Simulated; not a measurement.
Input, command and steps of a relaxation.

```yaml
crystal:
  lattice:
    - [3.5506716485, 0.0, 0.0]
    - [-1.7753358242, 3.0749718481, 0.0]
    - [0.0, 0.0, 5.5242683262]
  atoms:
    - { symbol: Zr, position: [0.0, 0.0, 0.0] }
    - { symbol: Zr, position: [0.3333333333, 0.6666666667, 0.645] }
    - { symbol: Zr, position: [0.6666666667, 0.3333333333, 0.355] }
    - { symbol: B, position: [0.3333333333, 0.6666666667, 0.245] }
    - { symbol: B, position: [0.6666666667, 0.3333333333, 0.755] }
basis:
  ecutwfc: 420
kpoints:
  mp_grid: { grid: [6, 6, 4] }
hamiltonian:
  xc: pbe
scf:
  occupations: { method: gaussian, width: 0.1 }
  lower_state_search: "off"
output:
  forces: true
  stress: true
  eigenvalues: true
relax:
  adjacent_minimum: "off"
  f_tol: 0.04
  max_steps: 70
  cell: { stress_tol: 0.4 }
```

```bash
dft run input.yaml --threads 1 --pin off --max-ram 2560MiB --backend cpu --events-out ev --progress --plain --runs-dir out
```

These are results of an electronic-structure code, DFT PBE, scalar-relativistic, plane waves, PAW, not measurements.

Of 16 frames 10 are shown, positions in Å and forces in eV/Å; the SCF threshold varies from step to step. Steps run on the plane waves of an earlier cell, with a Pulay correction in the pressure. The basis is chosen afresh for the last frame, the zero of the energies, and at times for earlier ones too; energy and pressure step there, also at an unchanged geometry. Here that happened at step 11 (-38 meV/atom, 2.0 GPa); the frames before carry an error of that size.

```xyz
5
Lattice="3.5507 0.0000 0.0000 -1.7753 3.0750 0.0000 0.0000 0.0000 5.5243" Properties=species:S:1:pos:R:3:forces:R:3 pbc="T T T" step=1 free_energy_over_end_meV_per_atom=1129.76 pressure_GPa=75.96
Zr    0.0000    0.0000    0.0000    0.0000    0.0000    0.0000
Zr    0.0000    2.0500    3.5632    0.0000    0.0000    1.3173
Zr    1.7753    1.0250    1.9611    0.0000    0.0000   -1.3173
B     0.0000    2.0500    1.3534    0.0000    0.0000   -4.5920
B     1.7753    1.0250    4.1708    0.0000    0.0000    4.5920
5
Lattice="3.8052 0.0000 0.0000 -1.9026 3.2954 0.0000 0.0000 0.0000 6.0623" Properties=species:S:1:pos:R:3:forces:R:3 pbc="T T T" step=3 free_energy_over_end_meV_per_atom=201.38 pressure_GPa=10.84
Zr    0.0000    0.0000    0.0000    0.0000    0.0000    0.0000
Zr    0.0000    2.1969    3.9265    0.0000    0.0000    0.6510
Zr    1.9026    1.0985    2.1358    0.0000    0.0000   -0.6510
B     0.0000    2.1969    1.3092    0.0000    0.0000   -0.7368
B     1.9026    1.0985    4.7531    0.0000    0.0000    0.7368
5
Lattice="3.8235 0.0000 0.0000 -1.9118 3.3113 0.0000 0.0000 0.0000 6.3325" Properties=species:S:1:pos:R:3:forces:R:3 pbc="T T T" step=4 free_energy_over_end_meV_per_atom=141.21 pressure_GPa=2.35
Zr    0.0000    0.0000    0.0000    0.0000    0.0000    0.0000
Zr    0.0000    2.2075    4.1137    0.0000    0.0000    0.4708
Zr    1.9118    1.1038    2.2187    0.0000    0.0000   -0.4708
B     0.0000    2.2075    1.3280    0.0000    0.0000   -0.1713
B     1.9118    1.1038    5.0044    0.0000    0.0000    0.1713
5
Lattice="3.7007 0.0000 0.0000 -1.8503 3.2049 0.0000 0.0000 0.0000 6.8778" Properties=species:S:1:pos:R:3:forces:R:3 pbc="T T T" step=6 free_energy_over_end_meV_per_atom=87.72 pressure_GPa=1.35
Zr    0.0000    0.0000    0.0000    0.0000    0.0000    0.0000
Zr    0.0000    2.1366    4.4770    0.0000    0.0000    0.1602
Zr    1.8503    1.0683    2.4008    0.0000    0.0000   -0.1602
B     0.0000    2.1366    1.4134    0.0000    0.0000   -0.1403
B     1.8503    1.0683    5.4644    0.0000    0.0000    0.1403
5
Lattice="3.5721 0.0000 0.0000 -1.7861 3.0936 0.0000 0.0000 0.0000 7.4192" Properties=species:S:1:pos:R:3:forces:R:3 pbc="T T T" step=8 free_energy_over_end_meV_per_atom=51.85 pressure_GPa=0.35
Zr    0.0000    0.0000    0.0000    0.0000    0.0000    0.0000
Zr    0.0000    2.0624    4.8547    0.0000    0.0000    0.1546
Zr    1.7861    1.0312    2.5645    0.0000    0.0000   -0.1546
B     0.0000    2.0624    1.4503    0.0000    0.0000   -0.0455
B     1.7861    1.0312    5.9688    0.0000    0.0000    0.0455
5
Lattice="3.5842 0.0000 0.0000 -1.7921 3.1040 0.0000 0.0000 0.0000 7.3918" Properties=species:S:1:pos:R:3:forces:R:3 pbc="T T T" step=9 free_energy_over_end_meV_per_atom=51.55 pressure_GPa=0.47
Zr    0.0000    0.0000    0.0000    0.0000    0.0000    0.0000
Zr    0.0000    2.0693    4.8552    0.0000    0.0000   -0.1101
Zr    1.7921    1.0347    2.5366    0.0000    0.0000    0.1101
B     0.0000    2.0693    1.4296    0.0000    0.0000    0.0462
B     1.7921    1.0347    5.9622    0.0000    0.0000   -0.0462
5
Lattice="3.5833 0.0000 0.0000 -1.7917 3.1032 0.0000 0.0000 0.0000 7.4090" Properties=species:S:1:pos:R:3:forces:R:3 pbc="T T T" step=11 free_energy_over_end_meV_per_atom=13.08 pressure_GPa=1.99
Zr    0.0000    0.0000    0.0000    0.0000    0.0000    0.0000
Zr    0.0000    2.0688    4.8595    0.0000    0.0000   -0.0089
Zr    1.7917    1.0344    2.5495    0.0000    0.0000    0.0089
B     0.0000    2.0688    1.4398    0.0000    0.0000    0.0356
B     1.7917    1.0344    5.9692    0.0000    0.0000   -0.0356
5
Lattice="3.5449 0.0000 0.0000 -1.7724 3.0699 0.0000 0.0000 0.0000 7.7454" Properties=species:S:1:pos:R:3:forces:R:3 pbc="T T T" step=13 free_energy_over_end_meV_per_atom=1.14 pressure_GPa=0.00
Zr    0.0000    0.0000    0.0000    0.0000    0.0000    0.0000
Zr    0.0000    2.0466    5.1200    0.0000    0.0000    0.0172
Zr    1.7724    1.0233    2.6255    0.0000    0.0000   -0.0172
B     0.0000    2.0466    1.4732    0.0000    0.0000   -0.0423
B     1.7724    1.0233    6.2722    0.0000    0.0000    0.0423
5
Lattice="3.5282 0.0000 0.0000 -1.7641 3.0555 0.0000 0.0000 0.0000 7.8869" Properties=species:S:1:pos:R:3:forces:R:3 pbc="T T T" step=14 free_energy_over_end_meV_per_atom=0.65 pressure_GPa=-0.20
Zr    0.0000    0.0000    0.0000    0.0000    0.0000    0.0000
Zr    0.0000    2.0370    5.2452    0.0000    0.0000   -0.0780
Zr    1.7641    1.0185    2.6417    0.0000    0.0000    0.0780
B     0.0000    2.0370    1.4788    0.0000    0.0000   -0.0673
B     1.7641    1.0185    6.4081    0.0000    0.0000    0.0673
5
Lattice="3.5276 0.0000 0.0000 -1.7638 3.0550 0.0000 0.0000 0.0000 7.8603" Properties=species:S:1:pos:R:3:forces:R:3 pbc="T T T" step=16 free_energy_over_end_meV_per_atom=0.00 pressure_GPa=-0.02
Zr    0.0000    0.0000    0.0000    0.0000    0.0000    0.0000
Zr    0.0000    2.0367    5.2176    0.0000    0.0000   -0.0093
Zr    1.7638    1.0183    2.6427    0.0000    0.0000    0.0093
B     0.0000    2.0367    1.4748    0.0000    0.0000   -0.0233
B     1.7638    1.0183    6.3855    0.0000    0.0000    0.0233
```

The start puts this composition into another compound's structure type, which needn't suit it. The cell swells from 12.1 to 16.9 Å³ an atom, so the end can be far from any stable crystal. At the end the space group is P-3m1 (tolerance 0.05 Å).

The k mesh is coarse.

The PBE cell relaxation behind this (5 atoms in its input) took 98 s of wall time on one thread (processor not recorded). The program was a development build.
